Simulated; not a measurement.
Molecular dynamics on a 2×2×2 supercell (16 atoms) of GeSi (CsCl type), relaxed with r2SCAN. Forces come from PBEsol in a PAW code: Langevin thermostat and barostat (NPT), 450 K, steps of 1 fs. Computed, non-magnetic; the trajectory is short and the cell small, so nothing here is a converged average. The structure comes from a prototype and may be hypothetical.

```yaml
crystal:
  lattice:
    - [6.4203012641, 0.0, 0.0]
    - [0.0, 6.4203012641, 0.0]
    - [0.0, 0.0, 6.4203012641]
  atoms:
    - { symbol: Ge, position: [0.0, 0.0, 0.0] }
    - { symbol: Si, position: [0.25, 0.25, 0.25] }
    - { symbol: Ge, position: [0.0, 0.0, 0.5] }
    - { symbol: Si, position: [0.25, 0.25, 0.75] }
    - { symbol: Ge, position: [0.0, 0.5, 0.0] }
    - { symbol: Si, position: [0.25, 0.75, 0.25] }
    - { symbol: Ge, position: [0.0, 0.5, 0.5] }
    - { symbol: Si, position: [0.25, 0.75, 0.75] }
    - { symbol: Ge, position: [0.5, 0.0, 0.0] }
    - { symbol: Si, position: [0.75, 0.25, 0.25] }
    - { symbol: Ge, position: [0.5, 0.0, 0.5] }
    - { symbol: Si, position: [0.75, 0.25, 0.75] }
    - { symbol: Ge, position: [0.5, 0.5, 0.0] }
    - { symbol: Si, position: [0.75, 0.75, 0.25] }
    - { symbol: Ge, position: [0.5, 0.5, 0.5] }
    - { symbol: Si, position: [0.75, 0.75, 0.75] }
kpoints:
  mp_grid: { grid: [2, 2, 2] }
hamiltonian:
  xc: pbesol
scf:
  occupations: { method: fermi_dirac, width: 0.039 }
md:
  ensemble: npt_langevin
  temperature: 450
  timestep: 1.0
  n_steps: 40
  initial_velocities: maxwell_boltzmann
  seed: 8665
```

Run as `dft run input.yaml --threads 4 --pin off --max-ram 3686MiB --backend cpu --events-out ev --progress --plain --runs-dir out`. It took 2.7 min on 4 threads of Arm Neoverse N1 (shared host), load about 0.9 per core; peak host memory 1.1 GiB.

| step | t (fs) | T (K) | free energy F from step 0 (meV/atom) | kinetic energy (meV/atom) | pressure (GPa) | volume (Å³/atom) | largest force (eV/Å) |
| --- | --- | --- | --- | --- | --- | --- | --- |
| 0 | 0 | 422 | 0.0 | 54.5 | -2.98 | 16.54 | 0.00 |
| 1 | 1 | 432 | 0.0 | 55.8 | -2.97 | 16.54 | 0.03 |
| 2 | 2 | 396 | 0.1 | 51.2 | -2.98 | 16.54 | 0.07 |
| 3 | 3 | 404 | 0.2 | 52.3 | -2.93 | 16.53 | 0.10 |
| 4 | 4 | 412 | 0.3 | 53.3 | -2.86 | 16.52 | 0.14 |
| 5 | 5 | 411 | 0.3 | 53.2 | -2.74 | 16.50 | 0.18 |
| 6 | 6 | 420 | 0.3 | 54.2 | -2.56 | 16.47 | 0.22 |
| 7 | 7 | 396 | 0.3 | 51.2 | -2.37 | 16.44 | 0.26 |
| 8 | 8 | 389 | 0.3 | 50.3 | -2.13 | 16.40 | 0.30 |
| 9 | 9 | 389 | 0.4 | 50.3 | -1.87 | 16.36 | 0.33 |
| 10 | 10 | 403 | 0.7 | 52.2 | -1.58 | 16.31 | 0.37 |
| 11 | 11 | 407 | 1.2 | 52.6 | -1.27 | 16.27 | 0.41 |
| 12 | 12 | 401 | 1.8 | 51.8 | -0.95 | 16.22 | 0.46 |
| 13 | 13 | 402 | 2.6 | 52.0 | -0.61 | 16.17 | 0.50 |
| 14 | 14 | 397 | 3.6 | 51.3 | -0.28 | 16.12 | 0.55 |
| 15 | 15 | 382 | 4.8 | 49.4 | 0.01 | 16.08 | 0.60 |
| 16 | 16 | 392 | 6.1 | 50.7 | 0.30 | 16.04 | 0.65 |
| 17 | 17 | 403 | 7.6 | 52.1 | 0.58 | 16.01 | 0.70 |
| 18 | 18 | 425 | 9.2 | 54.9 | 0.85 | 15.98 | 0.75 |
| 19 | 19 | 439 | 11.0 | 56.7 | 1.12 | 15.95 | 0.80 |
| 20 | 20 | 444 | 12.8 | 57.4 | 1.40 | 15.92 | 0.86 |
| 21 | 21 | 438 | 14.7 | 56.7 | 1.68 | 15.88 | 0.90 |
| 22 | 22 | 389 | 16.5 | 50.3 | 1.89 | 15.85 | 0.94 |
| 23 | 23 | 368 | 18.2 | 47.5 | 2.12 | 15.83 | 0.98 |
| 24 | 24 | 345 | 19.8 | 44.6 | 2.32 | 15.80 | 1.02 |
| 25 | 25 | 332 | 21.3 | 42.9 | 2.53 | 15.78 | 1.05 |
| 26 | 26 | 316 | 22.9 | 40.8 | 2.75 | 15.76 | 1.07 |
| 27 | 27 | 318 | 24.4 | 41.1 | 2.99 | 15.73 | 1.10 |
| 28 | 28 | 287 | 26.0 | 37.1 | 3.20 | 15.70 | 1.12 |
| 29 | 29 | 292 | 27.5 | 37.8 | 3.40 | 15.69 | 1.14 |
| 30 | 30 | 302 | 28.8 | 39.0 | 3.55 | 15.67 | 1.16 |
| 31 | 31 | 297 | 29.9 | 38.4 | 3.64 | 15.67 | 1.17 |
| 32 | 32 | 276 | 30.8 | 35.7 | 3.66 | 15.67 | 1.18 |
| 33 | 33 | 281 | 31.5 | 36.3 | 3.63 | 15.68 | 1.19 |
| 34 | 34 | 282 | 32.0 | 36.5 | 3.57 | 15.69 | 1.19 |
| 35 | 35 | 283 | 32.4 | 36.6 | 3.49 | 15.71 | 1.20 |
| 36 | 36 | 257 | 32.7 | 33.2 | 3.36 | 15.73 | 1.19 |
| 37 | 37 | 276 | 32.9 | 35.7 | 3.24 | 15.76 | 1.19 |
| 38 | 38 | 271 | 33.0 | 35.0 | 3.07 | 15.78 | 1.18 |
| 39 | 39 | 275 | 33.0 | 35.5 | 2.90 | 15.81 | 1.17 |
| 40 | 40 | 248 | 32.9 | 32.0 | 2.68 | 15.85 | 1.16 |

The temperature goes from 422 K to 248 K in 40 fs. The thermostat hasn't had time to restore it. The atoms start on their lattice sites with kinetic energy alone, so much of it first passes into potential energy.

Positions (Å) and forces (eV/Å) at step 40:
```
cell (Å): 6.329 0.000 0.000; 0.000 6.329 0.000; 0.000 0.000 6.329
Ge   0.102  -0.116  -0.040    -0.409   0.307   0.057
Si   1.609   1.735   1.573     0.157  -0.341  -0.189
Ge  -0.027   0.058   3.039     0.208   0.079   0.685
Si   1.564   1.684   4.788    -0.119  -0.716  -0.221
Ge  -0.041   3.150  -0.099     0.363   0.112   0.338
Si   1.645   4.771   1.563    -0.070  -0.011   0.172
Ge   0.063   3.104   3.093     0.040   0.021   0.621
Si   1.625   4.705   4.729    -0.127   0.463  -0.493
Ge   3.143   0.040   0.029     0.218  -0.070  -0.105
Si   4.812   1.647   1.476    -0.189  -0.328   0.024
Ge   3.224   0.072   3.045    -0.107   0.053   0.441
Si   4.599   1.706   4.933     0.424  -0.814  -0.704
Ge   3.177   3.285   0.045    -0.217   0.188   0.816
Si   4.845   4.586   1.851    -0.444   0.346  -0.567
Ge   3.157   3.148   3.325     0.161  -0.002  -0.404
Si   4.743   4.676   4.838     0.113   0.713  -0.471
```

Overlapping bands make a metal at that level, for which these meshes are coarse; small forces, stresses and energy differences are uncertain. A small overlap in a semilocal functional can be an artefact that a hybrid or GW lifts.
